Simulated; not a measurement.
Energy ranking of ZrNb₂N₄ structures

Method: DFT PBE, scalar-relativistic, plane waves, PAW. All cells share a 420 eV cutoff and Γ-centred k meshes spaced at most about 0.3 Å⁻¹ (about 0.25 or finer for metals, 2π included). No spin polarisation.

Energies over the elements count from the elements' standard structures at the same level (N₂ as a molecule), with no fitted energy shifts.

These are static total energies at zero pressure. Larger cells and other orderings weren't all tried, so the list isn't exhaustive. The k mesh leaves some 4 meV/atom of noise in the energy of each metallic cell.

Invented guesses were relaxed alike, and ends that match in structure were merged. ΔE counts from the first row. Coordination counts N atoms around Nb and Zr (those within 1.25 times the shortest such distance or 1.15 times the sum of covalent radii, 1.27 where that leaves under three; a plus sign parts nearer from farther groups). The ends were matched against large subsets of the Crystallography Open Database and the Materials Project, so a missing match doesn't prove that a structure is unreported.

| # | reached from | type and space group | atoms | Å³/atom | coordination | ΔE (meV/atom) | gap on mesh (eV) | in databases |
| --- | --- | --- | --- | --- | --- | --- | --- | --- |
| 1 | KMn2O4 type (P-1), changed on relaxing | P2/m (No. 10) | 7 | 12.3 | Zr 6, Nb 6 | 0 | 0.00 | no match |
| 2 | VCr2Te4 type (C2/m) | C2/m (No. 12) | 7 | 12.4 | Zr 6, Nb 3+3 | 76 | 0.00 | no match |
| 3 | Al2ZnSe4 type (Pm), changed on relaxing | Pmm2 (No. 25) | 7 | 14.3 | Zr 5, Nb 5 | 113 | 0.00 | no match |
| 4 | Li2FeBr4 type (Cmmm) | Cmmm (No. 65) | 7 | 12.1 | Zr 6, Nb 6 | 113 | 0.00 | no match |
| 5 | CeRe4Si2 type (Cmmm) | Cmmm (No. 65) | 7 | 12.4 | Zr 8, Nb 5 | 144 | 0.00 | no match |

The lowest: Space group P2/m (No. 10), monoclinic, a = 5.263 Å, b = 3.132 Å, c = 5.498 Å, β = 107.7°. Zr has 6 N at 2.23–2.25 Å, 2 Zr at 3.13 Å and 6 Nb at 3.16–3.17 Å; around Nb on its first site lie 6 N at 2.11–2.15 Å, 6 Nb at 3.06–3.13 Å and 4 Zr at 3.16 Å; Nb on its second site is surrounded by 6 N at 2.12–2.21 Å, 6 Nb at 3.06–3.13 Å and 2 Zr at 3.17 Å; N on its first site has 3 Nb at 2.11–2.12 Å and 1 Zr at 2.23 Å; N on its second site is surrounded by 3 Nb at 2.15–2.21 Å and 2 Zr at 2.25 Å. Its energy over the elements is −1.12 eV/atom. A negative formation energy is needed for stability but isn't enough: competing phases decide. An observed structure of this formula, if there is one, may be missing.

```
CELL_PARAMETERS angstrom
5.26318 0.00000 0.00000
0.00000 3.13177 0.00000
-1.67450 0.00000 5.23722
ATOMIC_POSITIONS crystal
Zr 0.00000 0.50000 0.50000
Nb 0.00000 0.00000 0.00000
Nb 0.50000 0.50000 0.00000
N 0.77053 0.50000 0.78154
N 0.25197 0.00000 0.75657
N 0.74803 0.00000 0.24343
N 0.22947 0.50000 0.21846
```

The second: Space group C2/m (No. 12), monoclinic, a = 11.620 Å, b = 3.142 Å, c = 5.325 Å, β = 116.4°. Zr is surrounded by 6 N at 2.21–2.26 Å, 2 Nb at 2.94 Å and 2 Zr at 3.14 Å; Nb is surrounded by 3 N at 2.05–2.07 Å, 3 N at 2.28–2.29 Å and 1 Zr at 2.94 Å; around N on its first site lie 2 Nb at 2.05 Å, 1 Zr at 2.21 Å and 1 Nb at 2.28 Å; N on its second site is surrounded by 1 Nb at 2.07 Å, 2 Zr at 2.26 Å and 2 Nb at 2.29 Å. Counting N atoms around Nb and Zr, the first has Zr 6, Nb 6 and the second has Zr 6, Nb 3+3. Cells relaxed within their symmetry can be saddle points.

```
Zr Nb N
1.0
     5.80995   -1.57093    0.00000
     5.80995    1.57093    0.00000
    -2.37049    0.00000    4.76824
Zr Nb N
1 2 4
Direct
  0.00000 0.00000 0.00000
  0.71775 0.71775 0.71837
  0.28225 0.28225 0.28163
  0.86558 0.86558 0.54717
  0.13442 0.13442 0.45283
  0.64049 0.64049 0.00100
  0.35951 0.35951 0.99900
```

Some types were kept out of the candidates beforehand, so the set may lack a known form.
